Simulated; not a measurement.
## Equation of state of molybdenum, fcc

These are results of DFT, RPBE, plane waves (420 eV) with PAW, scalar-relativistic, not measurements. (PAW data from PBE, frozen cores regenerated.)

The cell is scaled uniformly from the relaxed one, with fractional coordinates and shape fixed. Energies are extrapolated to zero smearing, pressures are those at the given smearing. Magnetic state: spin not included.

```
V (Å³/atom)  E − E₀ (meV/atom)  P (GPa)
     14.316              208.3    38.07
     14.966               86.2    22.89
     15.617               20.0    10.44
     16.268               -0.1     0.24
     16.918               17.4    -8.07
     17.569               65.4   -14.82
     18.220              138.3   -20.28
```

(1) Fit a third-order Birch-Murnaghan equation.

Answers

(1) V₀ = 16.27 Å³/atom, B₀ = 230 GPa, B₀′ = 4.0.

Timing: 7 timed runs behind this (RPBE equation of state) took 0.88 to 1.4 s of wall time each (median 1 s), on 2 threads (processor not recorded). The program was a development build.
